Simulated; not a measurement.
Computed with DFT PBE, scalar-relativistic, plane waves, PAW. Settings: cutoff 420 eV, Γ-centred meshes spaced at most about 0.3 Å⁻¹ (2π included), Gaussian smearing. No spin polarisation in the final relaxations.

Temperature and zero-point effects are left out. All come from trial cells, and lower structures may exist.

**Question.** Order these relaxed structures of K2Te by energy, lowest first, with the energy over the lowest of them.
A.

```cif
data_structure
_symmetry_space_group_name_H-M 'Pnma'
_symmetry_Int_Tables_number 62
_cell_length_a 8.8551
_cell_length_b 5.3759
_cell_length_c 10.5922
_cell_angle_alpha 90.000
_cell_angle_beta 90.000
_cell_angle_gamma 90.000
_cell_volume 504.23
loop_
_atom_site_label
_atom_site_type_symbol
_atom_site_symmetry_multiplicity
_atom_site_Wyckoff_symbol
_atom_site_fract_x
_atom_site_fract_y
_atom_site_fract_z
_atom_site_occupancy
K1 K 4 c 0.97324 0.75000 0.82836 1
K2 K 4 c 0.64629 0.25000 0.92904 1
Te1 Te 4 c 0.25060 0.25000 0.88422 1
```

B.

```cif
data_structure
_symmetry_space_group_name_H-M 'P6_3/mmc'
_symmetry_Int_Tables_number 194
_cell_length_a 5.8716
_cell_length_b 5.8716
_cell_length_c 7.8301
_cell_angle_alpha 90.000
_cell_angle_beta 90.000
_cell_angle_gamma 120.000
_cell_volume 233.78
loop_
_atom_site_label
_atom_site_type_symbol
_atom_site_symmetry_multiplicity
_atom_site_Wyckoff_symbol
_atom_site_fract_x
_atom_site_fract_y
_atom_site_fract_z
_atom_site_occupancy
K1 K 2 a 0.00000 0.00000 0.00000 1
K2 K 2 d 0.33333 0.66667 0.75000 1
Te1 Te 2 c 0.33333 0.66667 0.25000 1
```

**Answer.** A (0 meV/atom), B (37 meV/atom). Forms: A Pnma; B Ni2In type, P6_3/mmc. Counting Te atoms around K (those within 1.25 times the shortest such distance or 1.15 times the sum of covalent radii; a plus sign parts nearer from farther groups; a slash parts the counts of unlike sites): A has K 4/3+2; B has K 3+2/6.

These runs have no spin–orbit coupling, which can matter for Te. Cells relaxed within their symmetry can be saddle points. The Pnma cell of K2Te came from shaking the P6_3/mmc one. The part of the Crystallography Open Database at hand lists K2Te in space group No. 225, which no cell shown has. Some candidate types were left out of the draw beforehand, so a known form may be missing.

Timing: of two of the runs behind this (PBE cell relaxation; inputs of 6 to 12 atoms), the shorter took 5.1 s of wall time and the longer 2.8 min, on 4 threads of Arm Neoverse V2. Launch command: `dft run input.yaml --threads 4 --pin off --max-ram 8192MiB --backend cpu --events-out ev --progress --plain --runs-dir out`. The hosts were shared, so the times are rough. The program was a development build.
